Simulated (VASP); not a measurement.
Write the native input for VASP 6.6.1 that does the following.

| Property | Result |
| --- | --- |
| Task | relaxation of cell and atoms |
| Functional | PBE |
| Potentials or basis | VASP PAW PBE potentials, release 64 (Zr_sv, Al) |
| Cutoff | 600 eV |
| k mesh | 7 × 7 × 7 |
| Occupations | methfessel-paxton, width 0.2 eV |
| Spin | no spin polarisation |
| Further INCAR settings | ALGO = Normal; EDIFF = 1e-06; IBRION = 2; EDIFFG = -0.01; NSW = 40; ISIF = 3 |

The structure of Zr3Al lies in POSCAR:

```
Zr3Al
1.0
   -2.9239789700      2.9239789700      2.9239789700
    2.9239789700     -2.9239789700      2.9239789700
    2.9239789700      2.9239789700     -2.9239789700
Zr Al
3 1
Direct
    0.0000000000      0.5000000000      0.5000000000
    0.5000000000      0.0000000000      0.5000000000
    0.5000000000      0.5000000000      0.0000000000
    0.0000000000      0.0000000000      0.0000000000
```

The cell was built by a generator and needn't be a form met in nature.

One way to write it, as run:

INCAR

```
  PREC = Accurate
  ENCUT = 600
  EDIFF = 1E-6
  ISMEAR = 1
  SIGMA = 0.2
  LREAL = False
  LASPH = True
  NELM = 60
  ALGO = Normal
  ISIF = 3
  LWAVE = False
  LCHARG = False
  GGA = PE
  IBRION = 2
  NSW = 40
  EDIFFG = -0.01
```

KPOINTS

```
regular mesh
0
Gamma
  7 7 7
```

Potentials or basis: VASP PAW PBE potentials, release 64 (Zr_sv, Al).

The run is started by

```sh
$ cat potpaw_PBE.64/Zr_sv/POTCAR potpaw_PBE.64/Al/POTCAR > POTCAR
$ mpirun -np 1 vasp_std > vasp.out
```

Results of the run:

```
Relaxed volume                         : 23.08 Å³/atom
Relaxed cell                           : a = 4.931 Å, b = 4.931 Å, c = 4.931 Å, α = 109.47°, β = 109.47°, γ = 109.47°
Space group after relaxing (to 0.05 Å) : Im-3m (No. 229)
Energy gained by relaxing              : 31.1 meV/atom
Ionic steps                            : 3
Pressure after relaxing                : 0.0 GPa
Band gap on the k mesh                 : none (metal or under the smearing width)
```

Wall time 110 s on 1 thread of Intel(R) Xeon(R) Platinum 8559C (Emerald Rapids) (shared host), peak memory 0.27 GiB.
